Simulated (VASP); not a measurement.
# MgSe in VASP: one cell, several levels of theory

What does VASP give for MgSe in the rocksalt structure, under -1.0 % strain along z alone, the cell held fixed? Runs: PBE, r2SCAN. The results are then set beside those of the unnamed code for the same cell.

Program: VASP 6.6.1. PAW datasets, plane waves. The values are computed, spin-unpolarised, and not measurements.

## (1) The system as given

The cell comes from an earlier relaxation with r2SCAN in another program, then strained, with the atoms relaxed again.

Space group I4/mmm (No. 139), tetragonal; conventional cell a = 3.870 Å, c = 5.418 Å, 20.28 Å³ an atom. Around Mg lie 6 Se at 2.71–2.74 Å; around Se lie 6 Mg at 2.71–2.74 Å.

Structure file:

```xyz
2
Lattice="0.0000 2.7363 2.7089 2.7363 0.0000 2.7089 2.7363 2.7363 0.0000" Properties=species:S:1:pos:R:3 pbc="T T T"
Mg    0.0000    0.0000    0.0000
Se    2.7363    2.7363    2.7089
```

## (2) Single point with PBE

INCAR

```
ENCUT = 520.000000
SIGMA = 0.020000
EDIFF = 1.00e-07
GGA = PE
PREC = Accurate
IBRION = -1
ISIF = 2
ISMEAR = -1
NBANDS = 11
NELM = 120
NSW = 0
LASPH = .TRUE.
LCHARG = .FALSE.
LWAVE = .FALSE.
LREAL = .FALSE.
```

KPOINTS

```
KPOINTS created by Atomic Simulation Environment
0
Gamma
8 8 8
0 0 0
```

KPOINTS_OPT

```
special points
7
Reciprocal
0.0000000000 0.0000000000 0.0000000000 1
0.5000000000 0.0000000000 0.5000000000 1
0.6250000000 0.2500000000 0.6250000000 1
0.3750000000 0.3750000000 0.7500000000 1
0.5000000000 0.5000000000 0.5000000000 1
0.5000000000 0.2500000000 0.7500000000 1
0.5000000000 0.5000000000 0.0000000000 1
```

POSCAR

```
Mg Se
 1.0000000000000000
     0.0000000000000000    2.7362693763000001    2.7089066824999999
     2.7362693763000001    0.0000000000000000    2.7089066824999999
     2.7362693763000001    2.7362693763000001    0.0000000000000000
 Mg  Se
   1   1
Cartesian
  0.0000000000000000  0.0000000000000000  0.0000000000000000
  2.7362693763000001  2.7362693763000001  2.7089066824999999
```

Potentials: the recommended PBE PAW datasets, 8 valence electrons in the neutral cell.

Command:

```sh
> mpirun -np 1 vasp_std
```

Printed to the terminal (iteration lines stand in OSZICAR):

```text
POSCAR found type information on POSCAR MgSe
 POSCAR found :  2 types and       2 ions
 LDA part: xc-table for (Slater+PW92), standard interpolation
 POSCAR, INCAR and KPOINTS ok, starting setup
 FFT: planning ... GRIDC
 FFT: planning ... GRID_SOFT
 FFT: planning ... GRID
 WAVECAR not read
 entering main loop
 Start KPOINTS_OPT (optional k-point list driver)
k-point batch [1-7\7]
```

OSZICAR:

```text
N       E                     dE             d eps       ncg     rms          rms(c)
DAV:   1     0.226551753999E+02    0.22655E+02   -0.35087E+03  1338   0.591E+02
DAV:   2    -0.632774304051E+01   -0.28983E+02   -0.27070E+02  1559   0.931E+01
DAV:   3    -0.777655528515E+01   -0.14488E+01   -0.14470E+01  1640   0.225E+01
DAV:   4    -0.778377574250E+01   -0.72205E-02   -0.72202E-02  1492   0.185E+00
DAV:   5    -0.778382007591E+01   -0.44333E-04   -0.44333E-04  1613   0.144E-01    0.298E+00
DAV:   6    -0.752631052284E+01    0.25751E+00   -0.45063E-01  1448   0.251E+00    0.189E+00
DAV:   7    -0.748393141651E+01    0.42379E-01   -0.20619E-01  1501   0.183E+00    0.944E-01
DAV:   8    -0.748354273438E+01    0.38868E-03   -0.97844E-03  1403   0.525E-01    0.253E-01
DAV:   9    -0.748344566700E+01    0.97067E-04   -0.29097E-04  1460   0.910E-02    0.117E-01
DAV:  10    -0.748345706505E+01   -0.11398E-04   -0.13186E-04  1484   0.495E-02    0.233E-02
DAV:  11    -0.748345398632E+01    0.30787E-05   -0.19030E-05  1514   0.175E-02    0.565E-03
DAV:  12    -0.748345419640E+01   -0.21008E-06   -0.66755E-07  1525   0.475E-03    0.142E-03
DAV:  13    -0.748345416915E+01    0.27251E-07   -0.72430E-09   814   0.518E-04
   1 F= -.74834542E+01 E0= -.74834542E+01  d E =-.381166E-11
       N       E                     dE             ncg
DAV:   1     0.821460633424E+03   -0.17056E+04      162
DAV:   2     0.624077049419E+03   -0.19738E+03      198
DAV:   3     0.617124937414E+03   -0.69521E+01      184
DAV:   4     0.617090928675E+03   -0.34009E-01      203
DAV:   5     0.617090717689E+03   -0.21099E-03      192
DAV:   6     0.617090714934E+03   -0.27556E-05      206
DAV:   7     0.617090714900E+03   -0.33869E-07      172
```

The lines after F= are the extra pass for the points of KPOINTS_OPT, at fixed density; their E is not a total energy.

Parts of OUTCAR:

```text
k-points           NKPTS =     59   k-points in BZ     NKDIM =     59   number of bands    NBANDS=     11

   NELECT =       8.0000    total number of electrons

   dimension x,y,z NGX =    30 NGY =   30 NGZ =   30
   dimension x,y,z NGXF=    60 NGYF=   60 NGZF=   60

  energy-cutoff  :      520.00
  volume of cell :       40.56
      direct lattice vectors                 reciprocal lattice vectors
     0.000000000  2.736269376  2.708906682    -0.182730547  0.182730547  0.184576310
     2.736269376  0.000000000  2.708906682     0.182730547 -0.182730547  0.184576310
     2.736269376  2.736269376  0.000000000     0.182730547  0.182730547 -0.184576310

 k-points in reciprocal lattice and weights: KPOINTS created by Atomic Simulation Env
   0.00000000  0.00000000  0.00000000       0.002
   0.12500000  0.00000000  0.00000000       0.016
   0.25000000  0.00000000  0.00000000       0.016
   0.37500000  0.00000000  0.00000000       0.016
   0.50000000  0.00000000  0.00000000       0.008
   0.12500000  0.12500000  0.00000000       0.004
   0.25000000  0.12500000  0.00000000       0.016
   0.37500000  0.12500000  0.00000000       0.016
[... 51 more k-points ...]

 E-fermi :   3.6447

 k-point     1 :       0.0000    0.0000    0.0000
  band No.  band energies     occupation
      1      -9.7213      2.00000
      2       3.1788      2.00000
      3       3.2302      2.00000
      4       3.2302      2.00000
      5       5.7987      0.00000
      6      10.5944      0.00000
      7      10.5944      0.00000
      8      10.6897      0.00000
      9      13.1039      0.00000
     10      13.2556      0.00000
     11      14.1905      0.00000

 k-point     2 :       0.1250    0.0000    0.0000
  band No.  band energies     occupation
      1      -9.5888      2.00000
      2       1.9948      2.00000
      3       3.1018      2.00000
      4       3.1236      2.00000
      5       6.7646      0.00000
      6      10.3117      0.00000
      7      10.8099      0.00000
      8      10.8896      0.00000
      9      12.1237      0.00000
     10      12.2263      0.00000
     11      13.9820      0.00000

 k-point     3 :       0.2500    0.0000    0.0000
  band No.  band energies     occupation
      1      -9.2337      2.00000
      2       0.2017      2.00000
      3       2.8934      2.00000
      4       2.8958      2.00000
      5       7.3311      0.00000
      6      10.2216      0.00000
      7      10.3402      0.00000
      8      10.9761      0.00000
      9      12.7892      0.00000
     10      12.7933      0.00000
     11      13.2147      0.00000

 k-point     4 :       0.3750    0.0000    0.0000
  band No.  band energies     occupation
      1      -8.8094      2.00000
      2      -1.1887      2.00000
      3       2.6928      2.00000
      4       2.7159      2.00000
      5       7.1490      0.00000
      6       9.5108      0.00000
      7       9.6204      0.00000
      8      11.9017      0.00000
      9      13.5247      0.00000
     10      14.7030      0.00000
     11      14.7397      0.00000

 k-point     5 :       0.5000    0.0000    0.0000
  band No.  band energies     occupation
      1      -8.6037      2.00000
      2      -1.7288      2.00000
      3       2.6166      2.00000
      4       2.6474      2.00000
      5       7.0368      0.00000
      6       9.2585      0.00000
      7       9.3635      0.00000
      8      11.8288      0.00000
      9      14.6457      0.00000
     10      17.0689      0.00000
     11      17.1210      0.00000

 k-point     6 :       0.1250    0.1250    0.0000
  band No.  band energies     occupation
      1      -9.5422      2.00000
      2       1.9972      2.00000
      3       2.8664      2.00000
      4       2.8664      2.00000
      5       7.1773      0.00000
      6       9.6705      0.00000
      7      10.8918      0.00000
      8      11.2760      0.00000
      9      11.2760      0.00000
     10      13.3689      0.00000
     11      14.8795      0.00000

 k-point     7 :       0.2500    0.1250    0.0000
  band No.  band energies     occupation
      1      -9.2597      2.00000
      2       0.6653      2.00000
      3       2.5579      2.00000
      4       2.6310      2.00000
      5       7.8852      0.00000
      6       9.4769      0.00000
      7       9.8040      0.00000
      8      11.3272      0.00000
      9      12.3623      0.00000
     10      13.6663      0.00000
     11      14.6404      0.00000

 k-point     8 :       0.3750    0.1250    0.0000
  band No.  band energies     occupation
      1      -8.8524      2.00000
      2      -0.7247      2.00000
      3       2.2798      2.00000
      4       2.3726      2.00000
      5       7.7320      0.00000
      6       9.0572      0.00000
      7      10.4868      0.00000
      8      10.9085      0.00000
      9      13.4149      0.00000
     10      14.8711      0.00000
     11      15.4450      0.00000

 k-point     9 :       0.5000    0.1250    0.0000
  band No.  band energies     occupation
      1      -8.5608      2.00000
      2      -1.5014      2.00000
      3       1.9493      2.00000
      4       2.3863      2.00000
      5       7.6343      0.00000
      6       8.7605      0.00000
      7       9.8616      0.00000
      8      12.7091      0.00000
      9      13.5687      0.00000
     10      15.9617      0.00000
     11      17.0553      0.00000

 k-point    10 :      -0.3750    0.1250    0.0000
  band No.  band energies     occupation
      1      -8.6337      2.00000
      2      -1.3147      2.00000
      3       1.8020      2.00000
      4       2.5904      2.00000
      5       7.8324      0.00000
      6       8.8837      0.00000
      7       9.6704      0.00000
      8      12.5668      0.00000
      9      14.0718      0.00000
     10      14.4332      0.00000
     11      16.3803      0.00000

 k-point    11 :      -0.2500    0.1250    0.0000
  band No.  band energies     occupation
      1      -9.0019      2.00000
      2      -0.2708      2.00000
      3       1.9285      2.00000
      4       2.8970      2.00000
      5       8.1231      0.00000
      6       9.5227      0.00000
      7       9.9678      0.00000
      8      10.8378      0.00000
      9      12.4098      0.00000
     10      14.4777      0.00000
     11      15.3383      0.00000

[... the tables of k-points 12 to 59 left out ...]

  Total        0.3744869      0.3744869      0.6172498      0.0000000     -0.0000000      0.0000000
  in kB       14.7912697     14.7912697     24.3797801      0.0000000     -0.0000000      0.0000000
  external PRESSURE =      17.9874398 kB  Pullay stress =       0.0000000 kB

 POSITION                                       TOTAL-FORCE (eV/Angst)
 -----------------------------------------------------------------------------------
      0.00000      0.00000      0.00000         0.000000      0.000000      0.000000
      2.73627      2.73627      2.70891        -0.000000     -0.000000     -0.000000
 -----------------------------------------------------------------------------------
    total drift:                               -0.000000     -0.000000      0.000000

  FREE ENERGIE OF THE ION-ELECTRON SYSTEM (eV)
  ---------------------------------------------------
  free  energy   TOTEN  =        -7.4834541691 eV

  energy  without entropy=       -7.4834541691  energy(sigma->0) =       -7.48345417
```

Hardware: 1 MPI rank of Intel Xeon Platinum 8488C, shared host.

The levels at the points of KPOINTS_OPT are read from vasprun.xml.

Near the gap, in eV above the top of the last filled band v; c is the band after it:

```csv
point,v−1,v,c,c+1
Γ,0.00,0.00,2.57,7.36
X,-1.83,-1.74,1.80,3.96
U,-3.35,-1.44,3.04,6.29
K,-3.34,-1.48,2.98,6.21
L,-0.61,-0.58,3.81,6.03
W,-3.33,-2.54,4.48,6.93
```

PBE gives an indirect gap of 1.75 eV, from Γ to (0.50, 0.50, 0.00); the least direct gap is 2.57 eV. Pressure: 1.80 GPa; the forces vanish within 0.01 eV/Å.

(Part 1 of 2 ends here.)

Wall time of the runs with 2 atoms in the input: PBE single point, 31 s; r2SCAN single point, 1.7 min. They ran on one MPI rank of Intel Xeon Platinum 8488C. The times give a sense of scale, and aren't a controlled comparison. The machines were shared, so the times are rough.
